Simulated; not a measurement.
Structure: CdBrI (Janus 2H monolayer), at its r2SCAN minimum. The sheet's in-plane cell has a = 4.031 Å, b = 4.031 Å (γ = 120.0°), and its outermost atoms lie 3.61 Å apart along the normal. Cd is surrounded by 3 Br at 2.87 Å and 3 I at 3.02 Å; Br is surrounded by 3 Cd at 2.87 Å; I is surrounded by 3 Cd at 3.02 Å.

```
Cd Br I
1.0
     4.03054    0.00000    0.00000
    -2.01527    3.49055    0.00000
     0.00000    0.00000   30.79011
Cd Br I
1 1 1
Cartesian
  0.0000 2.3270 9.0827
  2.0153 1.1635 10.7612
  2.0153 1.1635 7.1561
```
Two periodic directions, a and b.

5 runs of the program on this cell differ in the functional (and in the settings that go with it). Levels are in eV from each run's valence top; v1 is the last filled band, c1 the first empty one.

Run A, mean stress +0.6 N/m (compression positive):
```tsv
point	v5	v3	v1	c1	c2	c3
Γ	-1.51	-1.23	0.00	1.81	4.84	5.63
M	-3.00	-1.87	-0.63	2.05	4.19	5.69
K	-3.08	-2.59	-0.61	2.57	4.15	7.20
```

Run B, mean stress 0.0 N/m (compression positive):
```tsv
point	v5	v3	v1	c1	c2	c3
Γ	-1.70	-1.44	0.00	3.41	6.44	6.97
M	-3.34	-2.12	-0.72	3.70	5.73	7.37
K	-3.44	-2.90	-0.71	4.29	5.72	9.01
```

Run C, mean stress -2.0 N/m (compression positive):
```tsv
point	v5	v3	v1	c1	c2	c3
Γ	-1.52	-1.22	0.00	1.61	4.64	5.79
M	-3.04	-1.87	-0.64	1.87	4.02	5.52
K	-3.12	-2.60	-0.61	2.41	4.01	7.07
```

Run D, mean stress 0.0 N/m (compression positive):
```tsv
point	v5	v3	v1	c1	c2	c3
Γ	-1.55	-1.32	0.00	2.28	5.61	6.32
M	-3.07	-1.95	-0.66	2.47	4.61	6.28
K	-3.16	-2.67	-0.64	3.00	4.55	7.96
```

Run E, mean stress 0.0 N/m (compression positive):
```tsv
point	v5	v3	v1	c1	c2	c3
Γ	-1.67	-1.43	0.00	2.74	5.78	6.41
M	-3.29	-2.10	-0.71	3.00	5.04	6.66
K	-3.38	-2.86	-0.69	3.57	5.02	8.30
```

Question: Match the runs to LDA, PBE, r2SCAN, HSE06, PBE0.

Answer: A is PBE, B is PBE0, C is LDA, D is r2SCAN, E is HSE06. In order of the gap: LDA 1.61, PBE 1.81, r2SCAN 2.28, HSE06 2.74, PBE0 3.41 eV.

Spin-unpolarised throughout. Whether this structure exists isn't addressed.

Spin-orbit coupling is left out, which matters wherever the heavy atoms make up the band edges.

The program warns that its thresholds are loose for a hybrid's stress.

The meshes of the hybrids are coarse, so their gaps aren't converged to the digits shown.

For some runs the program warns that the potential is rough where the density is thin, which bears on empty states near the vacuum.

Wall times with 3 atoms in the input: LDA single point, 3.2 s; PBE band structure, 3.5 s; r2SCAN single point, 6.8 s; r2SCAN relaxation, 12 s; PBE relaxation, 18 s; HSE06 single point, 93 s; PBE0 single point, 93 s. They ran on 4 threads of AMD EPYC 9R45 (Zen 5). Launch command: `dft run input.yaml --threads 4 --pin off --max-ram 5529MiB --backend cpu --events-out ev --progress --plain --runs-dir out`. This isn't a like-for-like benchmark. The hosts were shared, and the program was a development build.
